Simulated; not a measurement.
**Notes on Ga₂Cu**

```yaml
crystal:
  lattice:
    - [2.80143, 0.00000, 0.00000]
    - [-0.27388, -2.89680, 0.00000]
    - [0.00000, 0.00000, 27.11585]
  atoms:
    - { symbol: Ga, position: [0.44015, 0.54169, 0.31347] }
    - { symbol: Ga, position: [0.31831, 0.45617, 0.53225] }
    - { symbol: Ga, position: [0.45001, 0.47924, 0.40295] }
    - { symbol: Ga, position: [0.31413, 0.45161, 0.62493] }
    - { symbol: Cu, position: [0.94930, 0.90821, 0.46642] }
    - { symbol: Cu, position: [0.81224, 0.88432, 0.68653] }
```

The numbers come from plane-wave PAW DFT: r2SCAN, with U_eff = 3.15 eV on Cu d (atomic projectors), dipole correction along c, collinear spin, 500 eV, 6×6×1 (shifted by 0.5, 0.5, 0 steps) k points, fermi-dirac occupations (width 0.1 eV). Nothing was relaxed.

The state carries no moments; the state need not be the lowest.

Q: What do density and ELF say about some of the short contacts?

A: Ga–Ga at 2.43 Å: least valence density 0.41 e/Å³ and ELF 0.58 there. Ga–Cu at 2.45 Å: least valence density 0.34 e/Å³ and ELF 0.32 there. Cu–Cu at 2.80 Å: least valence density 0.20 e/Å³ and ELF 0.23 there. Both are smooth PAW fields, read partly inside the augmentation spheres.

Q: Which atom feels the largest force, and which way?

A: The largest is on Ga3: 0.96 eV/Å, components (-0.10, 0.28, 0.91). It makes 165° with the line to a nearest neighbour, Ga1 at 2.43 Å, pointing away from it.

Q: Metal or insulator?

A: It is a metal, with about 2.4 states/eV a cell as the mean within 0.25 eV of the Fermi level, mostly Ga p (62 %) and Ga s (19 %).

Origin: a slab in vacuum, so it need not be a known compound. Caveats: the exchange-correlation potential is rough where the density is thin; the k mesh is coarse if the cell is a metal; stress is the mean over slab and vacuum.

The run behind this (6 atoms in its input) took 3.4 min of wall time on one thread (processor not recorded). The program was a development build.
